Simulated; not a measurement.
Calculated with an electronic-structure code: ZrGeSe, relaxation

Launch command:

```bash
dft run input.yaml --threads 2 --pin off --max-ram 3584MiB --backend cpu --events-out ev --progress --plain --runs-dir out
```

Input:

```yaml
crystal:
  lattice:
    - [3.585459, 0.0, 0.0]
    - [0.0, 3.585459, 0.0]
    - [0.0, 0.0, 8.253743]
  atoms:
    - { symbol: Ge, position: [0.0, 0.0, 0.0] }
    - { symbol: Ge, position: [0.5, 0.5, 0.0] }
    - { symbol: Se, position: [0.0, 0.5, 0.636] }
    - { symbol: Se, position: [0.5, 0.0, 0.364] }
    - { symbol: Zr, position: [0.0, 0.5, 0.225] }
    - { symbol: Zr, position: [0.5, 0.0, 0.775] }
  symmetry: { tolerance: 0.0003 }
kpoints:
  mp_grid: { grid: [9, 9, 4], shift: [0, 0, 0] }
magnetization:
  spin_polarized: false
scf:
  occupations: { method: gaussian, width: 0.2122 }
  lower_state_search: "off"
hamiltonian:
  pseudopotentials: { kind: paw }
  xc: pbe
basis:
  ecutwfc: 420
  fft_grid_basis: typed
relax:
  max_steps: 40
  f_tol: 0.03
output:
  forces: true
  stress: true
  eigenvalues: true
  bader: true
  populations: true
  elf: true
  write_potential: true
  volumetric_format: npy
  dos:
    e_range: [-12, 8]
    de: 0.05
    projected: { site_lists: { Ge: [Ge], Se: [Se], Zr: [Zr] } }
checkpoint:
  read: saved_state
```

Origin of the cell: a known structure type with other elements, at an estimated volume, so it need not be a known compound.

The saved state is a converged single point of the same cell.

Steps:

```json
{"step": "1", "ΔF (meV/atom)": "0.0", "max force component (eV/Å)": "6.186", "SCF iterations": "7", "step was": "accepted"}
{"step": "2", "ΔF (meV/atom)": "-247.3", "max force component (eV/Å)": "1.536", "SCF iterations": "8", "step was": "accepted"}
{"step": "3", "ΔF (meV/atom)": "-290.8", "max force component (eV/Å)": "0.534", "SCF iterations": "7", "step was": "accepted"}
{"step": "4", "ΔF (meV/atom)": "-295.4", "max force component (eV/Å)": "0.065", "SCF iterations": "6", "step was": "accepted"}
{"step": "5", "ΔF (meV/atom)": "-295.5", "max force component (eV/Å)": "0.002", "SCF iterations": "6", "step was": "accepted"}
```

The starting structure.

Space group P4/nmm (No. 129); the run's cell has a = 3.585 Å, b = 3.585 Å, c = 8.254 Å, α = 90.00°, β = 90.00°, γ = 90.00°. Shortest distances: Ge–Ge 2.54 Å, Ge–Zr 2.58 Å, Se–Zr 2.78 Å, Se–Se 3.39 Å, Ge–Se 3.50 Å, Zr–Zr 3.59 Å.

The relaxed structure.

Space group P4/nmm (No. 129); the run's cell has a = 3.585 Å, b = 3.585 Å, c = 8.254 Å, α = 90.00°, β = 90.00°, γ = 90.00°. Shortest distances: Ge–Ge 2.54 Å, Se–Zr 2.72 Å, Ge–Zr 2.81 Å, Se–Se 3.20 Å, Zr–Zr 3.59 Å.

```
CELL_PARAMETERS angstrom
3.58546 0.00000 0.00000
0.00000 3.58546 0.00000
0.00000 0.00000 8.25374
ATOMIC_POSITIONS crystal
Ge 0.00000 0.00000 0.00000
Ge 0.50000 0.50000 0.00000
Se 0.00000 0.50000 0.61818
Se 0.50000 0.00000 0.38182
Zr 0.00000 0.50000 0.26234
Zr 0.50000 0.00000 0.73766
```

- Free energy lowered by: 295.5 meV/atom
- Final pressure: 12.58 GPa
- Relaxation steps listed: 5

Caveats: no moments, though an odd count or open d shells may carry them; the SCF threshold is looser than advised for a stress; the given cell is far from equilibrium, with atoms too close or a volume far off; the relaxation held the start's symmetry, so the end may be a saddle point; wide smearing.

The run took 76 s of wall time on 2 CPU thread(s) of a shared host, from a saved density.
